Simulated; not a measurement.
The calculation used DFT PBE, scalar-relativistic, plane waves, PAW. All cells share a 420 eV cutoff and Γ-centred k meshes spaced at most about 0.3 Å⁻¹ (about 0.25 or finer for metals, 2π included). Spin is collinear.

These are static total energies at zero pressure.

Two forms of VPdCl₄ were relaxed alike.

A. (parallel moments up to 2.2 μB)

```xyz
6
Lattice="5.1397 0.0000 0.0000 0.0000 5.1397 0.0000 0.0000 0.0000 4.7784" Properties=species:S:1:pos:R:3 pbc="T T T"
V     0.0000    0.0000    0.0000
Pd    2.5698    2.5698    0.0000
Cl    2.5698    2.5698    2.3892
Cl    0.0000    2.5698    0.0000
Cl    2.5698    0.0000    0.0000
Cl    0.0000    0.0000    2.3892
```

B. (parallel moments up to 1.5 μB)

```xyz
6
Lattice="5.0165 0.0000 0.0000 0.0000 5.0165 0.0000 0.0000 0.0000 8.3554" Properties=species:S:1:pos:R:3 pbc="T T T"
V     2.5082    2.5082    0.0000
Pd    0.0000    0.0000    0.0000
Cl    2.5082    2.5082    6.1410
Cl    2.5082    2.5082    2.2144
Cl    0.0000    2.5082    0.0000
Cl    2.5082    0.0000    0.0000
```

Question: Which would you expect to be lower, and how large is the difference?

Answer: A is lower, by 10 meV/atom. A has space group P4/mmm (No. 123), 21.0 Å³/atom and no gap on its mesh; B has space group P4/mmm (No. 123), 35.0 Å³/atom and no gap. Counting Cl atoms around Pd and V (those within 1.25 times the shortest such distance or 1.15 times the sum of covalent radii; a plus sign parts nearer from farther groups), A has V 6, Pd 6 and B has V 2+4, Pd 4. In A, V is surrounded by 2 Cl at 2.39 Å and 4 Cl at 2.57 Å; Pd is surrounded by 2 Cl at 2.39 Å and 4 Cl at 2.57 Å; around Cl on a site of symmetry 4/mmm lie 2 Pd at 2.39 Å; 2 more sites not described. In B, V has 2 Cl at 2.21 Å and 4 Cl at 2.51 Å; Pd has 4 Cl at 2.51 Å; around Cl on a site of symmetry 4mm lies 1 V at 2.21 Å; 1 more site not described. Both come from invented guesses. The lowest form computed isn't among them: it has space group I-42m (No. 121), 29.9 Å³/atom and lies 158 meV/atom below the best shown.

The k mesh leaves some 4 meV/atom of noise in the energy of each metallic cell. Weakly bound directions are ill-defined at this level, which has no dispersion term (P4/mmm at 35.0 Å³/atom), and this can change margins and order among such cells. No Hubbard U is applied to the 3d shell of V. Another magnetic order may lie lower. Cells relaxed within their symmetry can be saddle points. Some candidate types were left out of the draw beforehand, so a known form may be missing.
